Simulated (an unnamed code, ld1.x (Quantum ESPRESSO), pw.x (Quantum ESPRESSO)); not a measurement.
# osmium: does the RRKJ potential hold in the solid?

osmium, norm-conserving RRKJ (Kleinman–Bylander form), made with ld1.x (Quantum ESPRESSO) 7.5 (PBE, scalar-relativistic). Core [Xe] 4f14, reference 5d6 6s2 6p0. Waves: 6p (bound, empty): rc 2.60 bohr; 5d (bound): rc 1.35 bohr; 6s (bound): rc 2.10 bohr. Local part: the s channel. Core correction: Bessel-smoothed model core inside 0.70 bohr. rho0 = 0.02.

Crystal test: fcc Os in pw.x 7.5, no spin, 15³ k-points, Fermi–Dirac smearing 0.01 Ry, cutoffs 135/540 Ry. The reference is all-electron LAPW (unnamed code) with the same functional, mesh and smearing; V0 and B0 come from Birch–Murnaghan fits to the pressures at five volumes. Errors are pseudo minus all-electron; Δ is the rms difference of the E(V) curves that follow from these fits, minima aligned, over ±6 % about the mean V0. Mesh and smearing are coarse, so the numbers serve the comparison and aren't converged zero-temperature values; the lattice is a test structure that the element need not adopt.

All-electron: a0 = 3.856 Å (V0 = 14.34 Å³/atom), B0 = 387.2 GPa.

**Question.** How far does the potential miss the all-electron equation of state?

**Answer.** mean pressure error (GPa): +12.92; a0 (Å): 3.897; a0 error (%): +1.05; B0 error (%): -2.6; Δ (meV/atom): 38.2. This is a poor potential for the solid.

| V (Å³/atom) | P all-electron (GPa) | P pseudo (GPa) |
| --- | --- | --- |
| 13.607 | 22.98 | 38.67 |
| 13.965 | 10.88 | 25.01 |
| 14.323 | 0.41 | 13.16 |
| 14.681 | -8.65 | 2.91 |
| 15.039 | -16.48 | -5.99 |

**Question.** At the middle volume, how do free energy and pressure move when the wave cutoff is lowered (ecutrho kept at four times it)?

**Answer.**

```json
{"cutoff (Ry)": "61", "shift of F (meV/atom)": "+632.0", "shift of P (GPa)": "-9.05"}
{"cutoff (Ry)": "81", "shift of F (meV/atom)": "+52.8", "shift of P (GPa)": "-6.52"}
{"cutoff (Ry)": "108", "shift of F (meV/atom)": "+5.8", "shift of P (GPa)": "-0.58"}
```

The run at the middle volume (120 k-points, 7 iterations) took about 34 s on one core of a shared host (Neoverse-V2, 192 threads, 1485 GiB, load 101).
